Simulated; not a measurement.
The elements of this relaxed trial crystal are hidden behind letters.

```
lattice vectors (Å)
   3.4952    0.0000    0.0000
  -1.7476    3.0270    0.0000
   0.0000    0.0000    2.8803
fractional positions
X 0.0000 0.0000 0.5000
Z 0.3333 0.6667 0.0000
Q 0.6667 0.3333 0.0000
```

Method: DFT PBE, scalar-relativistic, plane waves, PAW. Settings of the last relaxation (3-atom cell): 420 eV, 18×18×16 k points, Gaussian smearing of 0.10 eV, no spin polarisation.

| Property | Result |
| --- | --- |
| Space group | P-6m2 (No. 187) |
| Conventional cell | a = 3.495 Å, c = 2.880 Å |
| Volume per atom | 10.16 Å³ |
| Density | 10.46 g/cm³ |
| Energy over the elements | −1.21 eV/atom |
| Gap on the 18×18×16 mesh of the 3-atom cell | 0 eV (a metal) |

Energies are uncorrected and count from the elements' standard states at the same level.

Task: X is a lanthanide, Z is an s-block element of period 1 and Q is a p-block element of period 2. Which elements are they?

Result: X = Lu, Z = H, Q = O, so the formula is LuHO. Density times volume gives a mean mass of 10.46 × 10.16/1.6605 = 64.0 u per atom, and this set has 64.0 u. Among the elements that the hints allow, noble gases aside, only these give it. Lu is surrounded by 6 H at 2.48 Å, 6 O at 2.48 Å and 2 Lu at 2.88 Å; around H lie 3 O at 2.02 Å and 6 Lu at 2.48 Å; around O lie 3 H at 2.02 Å and 6 Lu at 2.48 Å.

A structure relaxed within its symmetry needn't be a true minimum. Another cell of LuHO relaxed alike, in P-6m2, lies 17 meV/atom lower, so this cell isn't the stable form at this level.

Wall time of the runs with 3 atoms in the input, where recorded: PBE single point, 2.9 s; PBE cell relaxation (3 runs), 27 s to 2 min each. They ran on one thread of Arm Neoverse V1. Launch command: `dft run input.yaml --threads 1 --pin off --max-ram 2048MiB --backend cpu --events-out ev --progress --plain --runs-dir out`. The times give a sense of scale, and aren't a controlled comparison. The hosts were shared with other jobs. The program was a development build.
